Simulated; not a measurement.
The guess for BiTe2O was made by a generator: species swapped into a database cell of YErNi2 (Pmc2_1, No. 26), with Bi on the Y sites, O on the Er sites and Te on the Ni sites. Its size is a rough estimate.

```
CELL_PARAMETERS angstrom
4.73287 0.00000 0.00000
0.00000 6.34965 0.00000
0.00000 0.00000 8.32617
ATOMIC_POSITIONS crystal
Bi 0.50000 0.38152 0.32041
Bi 0.50000 0.61848 0.82041
Te 0.00000 0.63531 0.53483
Te 0.00000 0.36469 0.03483
Te 0.50000 0.87587 0.46399
Te 0.50000 0.12413 0.96399
O 0.00000 0.11784 0.68077
O 0.00000 0.88216 0.18077
```

The calculation used an electronic-structure code, DFT PBE, scalar-relativistic, plane waves, PAW. Cutoff 420 eV, Gaussian smearing, Γ-centred meshes. Cell and atoms relax first on a coarse mesh, the cell is then made exact in the group found at 0.06 to 0.08 Å, and last on a converged mesh; the steps can't lower the symmetry of their start. No spin polarisation.

A guess keeps its type if space group and coordination stay and the shape of the cell changes little (axis ratios within about 15 %, angles within 6°); the volume may change.

**Question.** Does this structure survive the relaxation?

**Answer.** It doesn't keep its type. The symmetry stays Pmc2_1 (No. 26). The volume per atom shrinks by 5.0 %, from 31.3 to 29.7 Å³. The shortest distance goes from 2.88 Å (Te–Te) to 2.13 Å (Te–O). Counting neighbours within 15 % of an atom's shortest distance, the start has Bi 7, O 7, Te 2/3 and the end Bi 8, O 2, Te 2/4. In detail, at the end Bi is surrounded by 3 Te at 3.04–3.05 Å, 2 O at 3.29 Å, 3 Te at 3.30–3.38 Å, 2 O at 3.81 Å and 4 Bi at 3.93–3.95 Å; Te on its first site is surrounded by 2 Bi at 3.04 Å and 2 Bi at 3.30 Å; O is surrounded by 2 Te at 2.13 Å, 2 Bi at 3.29 Å, 2 Te at 3.74–3.84 Å and 2 Bi at 3.81 Å; 1 more site not described.

```
Bi Te O
1.0
     3.92799    0.00000    0.00000
     0.00000    7.72878    0.00000
     0.00000    0.00000    7.82705
Bi Te O
2 4 2
Direct
  0.50000 0.46320 0.42235
  0.50000 0.53680 0.92235
  0.00000 0.69703 0.67108
  0.00000 0.30297 0.17108
  0.50000 0.81862 0.25323
  0.50000 0.18138 0.75323
  0.00000 0.21382 0.65334
  0.00000 0.78618 0.15334
```

The last run used an 8×4×4 mesh (in the run's order of axes) for its 8-atom cell and Gaussian smearing of 0.10 eV. Weakly bound directions are ill-defined at this level, which has no dispersion term. These runs have no spin–orbit coupling, which can matter for Bi and Te. Symmetry constrained the relaxation, so the result can be a saddle point.

In counts of neighbours, a slash parts the counts of unlike sites.

Time and hardware: of two of the runs behind this (PBE cell relaxation; inputs of 8 atoms), the shorter took 53 s of wall time and the longer 3.2 min, on 1 to 4 threads of Intel Xeon Platinum 8488C (Sapphire Rapids). Launch command of the longer: `dft run input.yaml --threads 1 --pin off --max-ram 2560MiB --backend cpu --events-out ev --progress --plain --runs-dir out`. The hosts were shared, and the program was a development build.
